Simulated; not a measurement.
**Polymorphs of SiTe7**

All numbers below come from DFT PBE, scalar-relativistic, plane waves, PAW. All cells share a 420 eV cutoff and Γ-centred k meshes spaced at most about 0.3 Å⁻¹ (about 0.25 or finer for metals, 2π included). No spin polarisation.

The zero of energy is the elements' standard structures at the same level; no fitted shifts are applied.

Temperature and zero-point effects are left out. Larger cells and other orderings weren't all tried, so the list isn't exhaustive. The k mesh leaves some 4 meV/atom of noise in the energy of each metallic cell. Weakly bound directions are ill-defined at this level, which has no dispersion term (P4mm), and this can change margins and order among such cells. Spin–orbit coupling, which can matter for Te, is left out. The reference form of Te is held partly by dispersion forces, which this level lacks.

Invented guesses were relaxed alike, and ends that match in structure were merged. ΔE counts from the first row. Coordination counts Te atoms around Si (those within 1.25 times the shortest such distance or 1.15 times the sum of covalent radii, 1.27 where that leaves under three). The ends were matched against large subsets of the Crystallography Open Database and the Materials Project, so a missing match doesn't prove that a structure is unreported.

```csv
#,reached from,type and space group,atoms,Å³/atom,coordination,ΔE (meV/atom),gap on mesh (eV),in databases
1,a cell proposed by chemical analogy,R3m (No. 160),8,32.2,Si 3,0,0.00,no match
2,a cell proposed by chemical analogy,P-3m1 (No. 164),8,29.9,Si 6,4,0.00,no match
3,random cell,P4mm (No. 99),8,38.5,Si 4,117,0.00,no match
```

The first two are tied within the noise. The first: Space group R3m (No. 160), trigonal, a = 8.795 Å, c = 11.530 Å. Si has 3 Te at 2.75 Å; around Te on a site of symmetry m lie 1 Si at 2.75 Å and 4 Te at 3.15–3.23 Å; Te on a second site of symmetry m has 6 Te at 3.15–3.23 Å; Te on a site of symmetry 3m has 6 Te at 3.18–3.19 Å. Its energy over the elements is +0.12 eV/atom. It can't be a ground state, since the elements alone are lower. An observed structure of this formula, if there is one, may be missing.

```
Si Te
1.0
     4.39734    2.53881    3.84322
    -4.39734    2.53881    3.84322
     0.00000   -5.07762    3.84322
Si Te
1 7
Direct
  0.97754 0.97754 0.97754
  0.00673 0.00673 0.54530
  0.00673 0.54530 0.00673
  0.54530 0.00673 0.00673
  0.51366 0.01152 0.51366
  0.51187 0.51187 0.51187
  0.51366 0.51366 0.01152
  0.01152 0.51366 0.51366
```

The second: Space group P-3m1 (No. 164), trigonal, a = 4.130 Å, c = 16.177 Å. Around Si lie 6 Te at 2.84 Å; Te on a site of symmetry 3m has 3 Si at 2.84 Å and 3 Te at 3.38 Å; around Te on a second site of symmetry 3m lie 3 Te at 3.13 Å and 3 Te at 3.38 Å; Te on a third site of symmetry 3m is surrounded by 6 Te at 3.13–3.19 Å; 1 more site not described. Counting Te atoms around Si, the first has Si 3 and the second has Si 6. Cells relaxed within their symmetry can be saddle points.
